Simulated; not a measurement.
# AgF: how the settings move a single-point run, part 2 of 2

Aim: see which settings change the result for AgF, by how much, and at what cost.

Reference level DFT, r2SCAN, plane waves, PAW.

**5. Variant: occupations.width 0.001**

Input file input.yaml:

```yaml
crystal:
  lattice:
    - [0.0, 2.4598884627, 2.4598884627]
    - [2.4598884627, 0.0, 2.4598884627]
    - [2.4598884627, 2.4598884627, 0.0]
  atoms:
    - { symbol: Ag, position: [0.0, 0.0, 0.0] }
    - { symbol: F, position: [0.5, 0.5, 0.5] }
kpoints:
  mp_grid: { grid: [6, 6, 6] }
hamiltonian:
  xc: r2scan
scf:
  occupations: { method: fermi_dirac, width: 0.001 }
  n_extra_bands: 4
output:
  forces: true
  stress: true
  eigenvalues: true
```

Started as:

```
> dft run input.yaml --threads 4 --pin off --max-ram 3686MiB --backend cpu --events-out ev --progress --plain --runs-dir out
```

Log:

```text
Warning: RAYON_NUM_THREADS=4 ignored (pool sized by the plan → 4); use --threads N
scf.n_extra_bands = 4 over 13 filled bands (N_el = 26.0): the run solves 17 bands
Engine: dft, x86_64-unknown-linux-gnu
Pseudopotentials: kind: paw
Pseudopotential: Ag, paw, valence charge 19, recommended cutoff 500 eV (meta_gga), Ag.paw
Pseudopotential: F, paw, valence charge 7, recommended cutoff 500 eV (meta_gga), F.paw
Functional definition: r2SCAN
  parameter k0 = 0.174
  parameter k1 = 0.065
  parameter a1 = 4.9479
  exchange = r2scan_x(k0 = k0, k1 = k1, a1 = a1)
  correlation = r2scan_c
Crystal: 2 atoms, lattice volume = 29.770 Å³
Basis set: ecut = 500 eV, 749 PW (Γ), exchange–correlation on 108×108×108 points (64 copies of the dense FFT grid, shifted against one another)
Bands: 17, of which v1, the nominal top of the filled ones, is band 13 counted from 1 (12 counted from 0)
Symmetry: 48 space group operations
Space group: Fm-3m (ITA 225), of the structure as read, at distance tolerance 3.1e-5 Å
k-points: 16 of 216
Non-local potential: Ag, projectors of the file, l = 0: 3, l = 1: 2, l = 2: 2, l = 3: 1
Non-local potential: F, projectors of the file, l = 0: 2, l = 1: 2, l = 2: 1
PAW form: soft (Blöchl's): semilocal exchange-correlation on the pseudo side does not see the compensation charge
PAW frozen core: Ag, regenerated for the run's functional (the file was generated under x = pbe(κ = 0.804, μ = 0.2195149727645171), c = pbe(β = 0.06672455060314922))
PAW frozen core: F, regenerated for the run's functional (the file was generated under x = pbe(κ = 0.804, μ = 0.2195149727645171), c = pbe(β = 0.06672455060314922))
PAW one-centre angular grid: Ag, 590 points (default); XC on 160 Gauss nodes
PAW one-centre angular grid: F, 302 points (default); XC on 160 Gauss nodes
Initial density: superposition of atomic densities (neutral atoms: chi_scale 0, normalization atom), corrected by the library's trained network
Initial wavefunctions: pseudopotential atomic-orbital guess
Functional: x = r2scan, c = r2scan; τ floored in thin density (d = 2e-4 eV/Å³)
SCF iter   1: F=—  HF=-8413.081442 eV  |F-HF|=—  |Δ(HF+E_count)|=         —  Δρ=1.46e-2  dr2=5.71e-2  dr2_τ=3.18e-2  ethr=1.77e-3  ⟨swp⟩=4.9  Hψ=1218  notcnv=0
preconditioner: auto → none  [insulator: Δε(μ)=0.117 eV  Ē_g=14.968 eV  σ=0.001 eV  W_gap=1.00  n_scr=14 (ndim 8)  ℏωp=28.9 eV  f_vac=0.034  D(μ)=0.00/eV (n_scr^D=0)  ε∞_Penn≈4.7]
SCF iter   2: F=—  HF=-8413.080939 eV  |F-HF|=—  |Δ(HF+E_count)|=   5.03e-4  Δρ=1.00e-2  dr2=1.19e-2  dr2_τ=2.74e-3  ethr=2.19e-4  ⟨swp⟩=2.0  Hψ=608  notcnv=0
preconditioner: auto → LDOS  [insulator: Δε(μ)=1.018 eV  Ē_g=14.800 eV  σ=0.001 eV  W_gap=0.88  n_scr=14 (ndim 8)  ℏωp=28.9 eV  f_vac=0.041  D(μ)=8.16/eV (n_scr^D=168)  ε∞_Penn≈4.8  β→1.0]
SCF iter   3: F=—  HF=-8413.078318 eV  |F-HF|=—  |Δ(HF+E_count)|=   2.62e-3  Δρ=1.90e-3  dr2=6.02e-4  dr2_τ=8.31e-5  ethr=4.57e-5  ⟨swp⟩=2.0  Hψ=469  notcnv=0
SCF iter   4: F=—  HF=-8413.078271 eV  |F-HF|=—  |Δ(HF+E_count)|=   4.71e-5  Δρ=1.05e-3  dr2=3.14e-4  dr2_τ=1.09e-5  ethr=2.32e-6  ⟨swp⟩=3.1  Hψ=449  notcnv=0
SCF iter   5: F=—  HF=-8413.078179 eV  |F-HF|=—  |Δ(HF+E_count)|=   9.18e-5  Δρ=1.65e-4  dr2=5.21e-6  dr2_τ=1.17e-6  ethr=1.21e-6  ⟨swp⟩=2.4  Hψ=445  notcnv=0
SCF iter   6: F=—  HF=-8413.078177 eV  |F-HF|=—  |Δ(HF+E_count)|=   1.85e-6  Δρ=4.24e-5  dr2=2.27e-7  dr2_τ=6.90e-8  ethr=2.00e-8  ⟨swp⟩=2.0  Hψ=480  notcnv=0
SCF iter   7: F=-8413.078178 eV  HF=-8413.078178 eV  |F-HF|=6.99e-9  |Δ(HF+E_count)|=   4.56e-7  Δρ=5.41e-6  dr2=8.56e-9  dr2_τ=4.82e-10  ethr=3.85e-10  ⟨swp⟩=5.0  Hψ=1166  notcnv=0
SCF 1 converged in 7 iterations: F = -8413.078178 eV  dr2 = 8.56e-9
SCF converged after 7 iterations
Free energy (F): -8413.078178 eV
Harris-Foulkes:  -8413.078178 eV  (|F-HF|=6.99e-9)
Internal energy: -8413.078147 eV  (E = F + TS)
E sigma→0 (E₀):  -8413.078162 eV
Entropy (-TS):   -0.000031 eV (-0.015 meV/atom)
Fermi energy:    8.903697 eV
--- Per-component energies (eV) ---
  E_band       = -361.339358
  E_kinetic    = 736.632807
  E_local      = -3091.060890  (includes V_loc(G=0)·N_el)
  E_nonlocal   = 159.416314
  E_hartree    = 1342.481109
  E_xc         = -255.293652
  E_vxc        = -375.249344  (∫ρ·V_xc dr)
  E_paw        = -4129.532836  (= ΣΔE_a)
  E_vpaw       = -503.036504  (= ΣTr[D̂ρ^β])
  E_aug_tail   = 0.001201  (compensation charges beyond the density's cutoff)
  E_vtau       = 27.000037  (kinetic-family band-sum trace: ∫τ·v_τ [+ j·A + Jᵃ·Aᵃ] dr)
  E_ewald      = -3175.181498
  E_core_change = -0.540702  (= ΣΔE_core)
  E_smearing   = -0.000031  (= −TS)
  E_closure    = -0.000000  (closes the sum)
  Σ components = -8413.078178   (vs F -8413.078178, Δ=0.00e0)
--- Forces (eV/Å), atoms counted from 1 ---
  atom   1  Ag    -0.00000000     0.00000000    -0.00000000
  atom   2  F      0.00000000     0.00000000    -0.00000000
  max |Σ_I F_I| component: 4.38e-29 eV/Å
--- Stress (GPa, compression-positive) ---
       -0.042414      -0.000000       0.000000
       -0.000000      -0.042414      -0.000000
       -0.000000      -0.000000      -0.042414
  P = ⅓ Tr σ = -0.0424 GPa (-0.424 kbar)
--- Band table (eV; the first three rows and the last of 16) ---
  k-point 0: bands = ["-82.4995", "-45.1917", "-45.1917", "-45.1917", "-14.5989", "5.4155", "5.4155", "5.4155", "7.0160", "7.0160", "7.0160", "7.4039", "7.4039", "8.8808", "24.6083", "27.7741", "27.7741"]
  k-point 1: bands = ["-82.4993", "-45.1957", "-45.1923", "-45.1923", "-14.5599", "4.7072", "5.0096", "5.0096", "7.1608", "7.1608", "7.1831", "7.8751", "7.8751", "9.9383", "22.4547", "25.7948", "25.7948"]
  k-point 2: bands = ["-82.4988", "-45.2038", "-45.1935", "-45.1935", "-14.4811", "3.7718", "4.4609", "4.4609", "7.4384", "7.4384", "7.4964", "8.5916", "8.5916", "12.1108", "18.4265", "23.6915", "23.6915"]
  k-point 15: bands = ["-82.4983", "-45.2045", "-45.2002", "-45.1981", "-14.4420", "4.3015", "4.4289", "4.6533", "6.9993", "7.4994", "7.6293", "7.8131", "8.3230", "15.6610", "17.1889", "19.1290", "21.0967"]
```

It took 1.9 s on 4 threads of an x86-64 CPU, shared host; peak memory 0.39 GiB.

Changing the smearing hardly moves the energy: +0.2 meV/atom.

**6. Changed: mixing.ndim 2**

Input file input.yaml:

```yaml
crystal:
  lattice:
    - [0.0, 2.4598884627, 2.4598884627]
    - [2.4598884627, 0.0, 2.4598884627]
    - [2.4598884627, 2.4598884627, 0.0]
  atoms:
    - { symbol: Ag, position: [0.0, 0.0, 0.0] }
    - { symbol: F, position: [0.5, 0.5, 0.5] }
kpoints:
  mp_grid: { grid: [6, 6, 6] }
hamiltonian:
  xc: r2scan
scf:
  occupations: { method: fermi_dirac, width: 0.02 }
  n_extra_bands: 4
  mixing: { ndim: 2 }
  max_iter: 71
output:
  forces: true
  stress: true
  eigenvalues: true
```

Started as:

```
> dft run input.yaml --threads 4 --pin off --max-ram 3686MiB --backend cpu --events-out ev --progress --plain --runs-dir out
```

Log:

```text
Warning: RAYON_NUM_THREADS=4 ignored (pool sized by the plan → 4); use --threads N
scf.n_extra_bands = 4 over 13 filled bands (N_el = 26.0): the run solves 17 bands
[... 10 set-up lines as earlier in the session ...]
Crystal: 2 atoms, lattice volume = 29.770 Å³
Basis set: ecut = 500 eV, 749 PW (Γ), exchange–correlation on 108×108×108 points (64 copies of the dense FFT grid, shifted against one another)
Bands: 17, of which v1, the nominal top of the filled ones, is band 13 counted from 1 (12 counted from 0)
[... 2 set-up lines as earlier in the session ...]
k-points: 16 of 216
[... 10 set-up lines as earlier in the session ...]
SCF iter   1: F=—  HF=-8413.081542 eV  |F-HF|=—  |Δ(HF+E_count)|=         —  Δρ=1.45e-2  dr2=5.59e-2  dr2_τ=3.17e-2  ethr=1.77e-3  ⟨swp⟩=5.1  Hψ=1209  notcnv=0
preconditioner: auto → Resta (q_TF=auto, 2.667 Å⁻¹)  ε∞=4.7  [insulator: Δε(μ)=0.117 eV  Ē_g=14.968 eV  σ=0.020 eV  W_gap=0.74  n_scr=14 (ndim 2)  ℏωp=28.9 eV  f_vac=0.034  D(μ)=0.20/eV (n_scr^D=0)  ε∞_Penn≈4.7]
SCF iter   2: F=—  HF=-8413.079135 eV  |F-HF|=—  |Δ(HF+E_count)|=   2.41e-3  Δρ=6.13e-3  dr2=5.06e-3  dr2_τ=1.53e-3  ethr=2.15e-4  ⟨swp⟩=2.8  Hψ=604  notcnv=0
SCF iter   3: F=—  HF=-8413.079231 eV  |F-HF|=—  |Δ(HF+E_count)|=   9.58e-5  Δρ=2.76e-3  dr2=1.50e-3  dr2_τ=1.69e-4  ethr=1.95e-5  ⟨swp⟩=2.0  Hψ=335  notcnv=0
SCF iter   4: F=—  HF=-8413.078991 eV  |F-HF|=—  |Δ(HF+E_count)|=   2.40e-4  Δρ=1.19e-3  dr2=2.12e-4  dr2_τ=3.58e-5  ethr=5.77e-6  ⟨swp⟩=2.2  Hψ=451  notcnv=0
SCF iter   5: F=—  HF=-8413.078959 eV  |F-HF|=—  |Δ(HF+E_count)|=   3.20e-5  Δρ=3.42e-4  dr2=3.73e-5  dr2_τ=5.40e-6  ethr=8.17e-7  ⟨swp⟩=2.0  Hψ=445  notcnv=0
SCF iter   6: F=—  HF=-8413.078947 eV  |F-HF|=—  |Δ(HF+E_count)|=   1.19e-5  Δρ=1.73e-4  dr2=7.36e-6  dr2_τ=6.59e-7  ethr=1.43e-7  ⟨swp⟩=2.1  Hψ=335  notcnv=0
SCF iter   7: F=—  HF=-8413.078949 eV  |F-HF|=—  |Δ(HF+E_count)|=   1.73e-6  Δρ=8.82e-5  dr2=2.41e-6  dr2_τ=1.57e-7  ethr=2.83e-8  ⟨swp⟩=1.2  Hψ=297  notcnv=0
SCF iter   8: F=—  HF=-8413.078949 eV  |F-HF|=—  |Δ(HF+E_count)|=   2.82e-7  Δρ=9.22e-5  dr2=1.37e-6  dr2_τ=1.71e-7  ethr=9.28e-9  ⟨swp⟩=2.0  Hψ=409  notcnv=0
SCF iter   9: F=—  HF=-8413.078949 eV  |F-HF|=—  |Δ(HF+E_count)|=   2.90e-7  Δρ=2.24e-5  dr2=1.62e-7  dr2_τ=1.22e-8  ethr=5.27e-9  ⟨swp⟩=2.0  Hψ=409  notcnv=0
SCF iter  10: F=-8413.078949 eV  HF=-8413.078949 eV  |F-HF|=4.64e-9  |Δ(HF+E_count)|=   8.36e-9  Δρ=9.95e-6  dr2=3.03e-8  dr2_τ=1.69e-9  ethr=3.85e-10  ⟨swp⟩=3.3  Hψ=801  notcnv=0
SCF 1 converged in 10 iterations: F = -8413.078949 eV  dr2 = 3.03e-8
SCF converged after 10 iterations
Free energy (F): -8413.078949 eV
Harris-Foulkes:  -8413.078949 eV  (|F-HF|=4.64e-9)
Internal energy: -8413.078121 eV  (E = F + TS)
E sigma→0 (E₀):  -8413.078535 eV
Entropy (-TS):   -0.000828 eV (-0.414 meV/atom)
Fermi energy:    8.967856 eV
--- Per-component energies (eV) ---
  E_band       = -361.335363
  E_kinetic    = 736.634537
  E_local      = -3091.064823  (includes V_loc(G=0)·N_el)
  E_nonlocal   = 159.416580
  E_hartree    = 1342.483772
  E_xc         = -255.293813
  E_vxc        = -375.249568  (∫ρ·V_xc dr)
  E_paw        = -4129.533375  (= ΣΔE_a)
  E_vpaw       = -503.037895  (= ΣTr[D̂ρ^β])
  E_aug_tail   = 0.001201  (compensation charges beyond the density's cutoff)
  E_vtau       = 27.000061  (kinetic-family band-sum trace: ∫τ·v_τ [+ j·A + Jᵃ·Aᵃ] dr)
  E_ewald      = -3175.181498
  E_core_change = -0.540702  (= ΣΔE_core)
  E_smearing   = -0.000828  (= −TS)
  E_closure    = 0.000000  (closes the sum)
  Σ components = -8413.078949   (vs F -8413.078949, Δ=0.00e0)
--- Forces (eV/Å), atoms counted from 1 ---
  atom   1  Ag    -0.00000000     0.00000000     0.00000000
  atom   2  F      0.00000000     0.00000000     0.00000000
  max |Σ_I F_I| component: 2.57e-29 eV/Å
--- Stress (GPa, compression-positive) ---
       -0.041453       0.000000      -0.000000
        0.000000      -0.041453       0.000000
        0.000000      -0.000000      -0.041453
  P = ⅓ Tr σ = -0.0415 GPa (-0.415 kbar)
--- Band table (eV; the first three rows and the last of 16) ---
  k-point 0: bands = ["-82.4992", "-45.1915", "-45.1915", "-45.1915", "-14.5989", "5.4156", "5.4156", "5.4156", "7.0162", "7.0162", "7.0162", "7.4041", "7.4041", "8.8808", "24.6083", "27.7741", "27.7741"]
  k-point 1: bands = ["-82.4990", "-45.1955", "-45.1921", "-45.1921", "-14.5598", "4.7073", "5.0097", "5.0097", "7.1609", "7.1609", "7.1833", "7.8753", "7.8753", "9.9383", "22.4547", "25.7948", "25.7948"]
  k-point 2: bands = ["-82.4986", "-45.2036", "-45.1933", "-45.1933", "-14.4811", "3.7718", "4.4610", "4.4610", "7.4385", "7.4385", "7.4966", "8.5918", "8.5918", "12.1108", "18.4266", "23.6915", "23.6915"]
  k-point 15: bands = ["-82.4981", "-45.2042", "-45.1999", "-45.1979", "-14.4420", "4.3015", "4.4290", "4.6533", "6.9995", "7.4996", "7.6294", "7.8132", "8.3232", "15.6611", "17.1889", "19.1291", "21.0967"]
```

Run time: 2 s. Hardware: 4 threads of an x86-64 CPU, shared host; peak memory 0.38 GiB.

Same state: the changed mixing leaves the energy within 0.5 meV/atom. Cost: 10 SCF cycles against 7.

**7. Side by side**

What follows sums up all 2 parts.

| run | ending | energy change | pressure (GPa) | gap (eV) | force (eV/Å) | cycles | time |
| --- | --- | --- | --- | --- | --- | --- | --- |
| reference | converged | 0 | 0.0 | 0.00 | 0.00 | 7 | 1.7 s |
| 1: occupations.width 0.2 | converged | +0.9 meV/atom (σ→0) | -0.1 | 0.00 | 0.00 | 7 | 1.7 s |
| 2: dr2_threshold 1.0e-12 | converged | 0.0 meV/atom | 0.0 | 0.00 | 0.00 | 10 | 2.1 s |
| 3: occupations.width 0.001 | converged | +0.2 meV/atom (σ→0) | 0.0 | 0.00 | 0.00 | 7 | 1.9 s |
| 4: mixing.ndim 2 | converged | 0.0 meV/atom | 0.0 | 0.00 | 0.00 | 10 | 2 s |

Residual by cycle in the longest SCF loop of each run; runs are numbered as in the table. The quantity is the density residual dr2, in eV.

| cycle | reference | run 1 | run 2 | run 3 | run 4 |
| --- | --- | --- | --- | --- | --- |
| 1 | 0.0559 | 0.0509 | 0.0559 | 0.0571 | 0.0559 |
| 2 | 0.0116 | 0.0115 | 0.0116 | 0.0119 | 0.00506 |
| 3 | 0.00136 | 0.00135 | 0.00136 | 6.0e-4 | 0.0015 |
| 4 | 4.1e-4 | 3.4e-4 | 4.1e-4 | 3.1e-4 | 2.1e-4 |
| 5 | 1.2e-5 | 9.1e-6 | 1.2e-5 | 5.2e-6 | 3.7e-5 |
| 6 | 1.3e-7 | 3.9e-7 | 1.3e-7 | 2.3e-7 | 7.4e-6 |
| 7 | 2.9e-8 | 4.0e-8 | 2.9e-8 | 8.6e-9 | 2.4e-6 |
| 8 | - | - | 8.2e-10 | - | 1.4e-6 |
| 9 | - | - | 6.4e-12 | - | 1.6e-7 |
| 10 | - | - | 1.7e-14 | - | 3.0e-8 |

What this shows: The pressure spans -0.1 to 0.0 GPa over the reference and the converged variants.
